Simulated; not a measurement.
BiS: convergence with k mesh

Input of the first run (k mesh 3 × 3 × 3); the others differ in this setting and in those tied to it:

Contents of input.yaml:

```yaml
crystal:
  lattice:
    - [2.10927087, 1.2177881, 3.50048748]
    - [-2.10927087, 1.2177881, 3.50048748]
    - [0.0, -2.43557621, 3.50048748]
  atoms:
    - { symbol: Bi, position: [0.00889, 0.001801, 0.00096] }
    - { symbol: S, position: [0.513944, 0.484065, 0.506398] }
hamiltonian:
  xc: pbe
  pseudopotentials: { kind: paw }
kpoints:
  mp_grid: { grid: [3, 3, 3] }
scf:
  occupations: { method: fermi_dirac, width: 0.1 }
output:
  forces: true
  stress: true
  eigenvalues: true
```

Potentials or basis: built-in PAW.

Launch:

```sh
$ dft run input.yaml --threads 2 --pin off --max-ram 5632MiB --backend cpu --events-out ev --progress --plain --runs-dir out
```

The cell isn't the ideal one: atoms moved at random, drawn with an rms of 0.05 Å.

The cell was built by a generator and needn't be a form met in nature.

Hardware: 2 threads of Arm Neoverse V1 (shared host).

The values tried are 3 × 3 × 3, 4 × 4 × 4, 5 × 5 × 5, 6 × 6 × 6, 7 × 7 × 7, 9 × 9 × 9, 11 × 11 × 11, 13 × 13 × 13, loosest first. From which on does the largest force stay within 0.005 eV/Å of the tightest run that finished?

From 11 × 11 × 11 on.

| k mesh | energy less the tightest run, at zero smearing (meV/atom) | pressure (GPa) | largest force (eV/Å) | SCF cycles | CPU time (s) | peak memory (GiB) |
| --- | --- | --- | --- | --- | --- | --- |
| 3 × 3 × 3 | 60.62 | -1.25 | 0.058 | 6 | 1.5 | 0.29 |
| 4 × 4 × 4 | -6.50 | -1.27 | 0.142 | 8 | 3 | 0.32 |
| 5 × 5 × 5 | 43.23 | -0.82 | 0.088 | 6 | 5 | 0.35 |
| 6 × 6 × 6 | 21.40 | -0.99 | 0.084 | 6 | 8.1 | 0.39 |
| 7 × 7 × 7 | 16.12 | -1.12 | 0.074 | 6 | 13 | 0.43 |
| 9 × 9 × 9 | 1.01 | -1.19 | 0.070 | 6 | 27 | 0.58 |
| 11 × 11 × 11 | -2.72 | -1.26 | 0.079 | 6 | 48 | 0.81 |
| 13 × 13 × 13 | 0.00 | -1.23 | 0.076 | 6 | 80 | 1.1 |

Against the tightest run, the pressure stays within 0.1 GPa from 9 × 9 × 9 on. Not settled before the last step: the energy (to 1 meV/atom). Meshes of other sizes hit other points, so gaps and Fermi surfaces needn't settle smoothly. The tightest run that finished is the yardstick and may itself not be fully converged.

Caveat, for the tightest run too: spin-orbit coupling is left out, which moves the levels of the heavy elements.
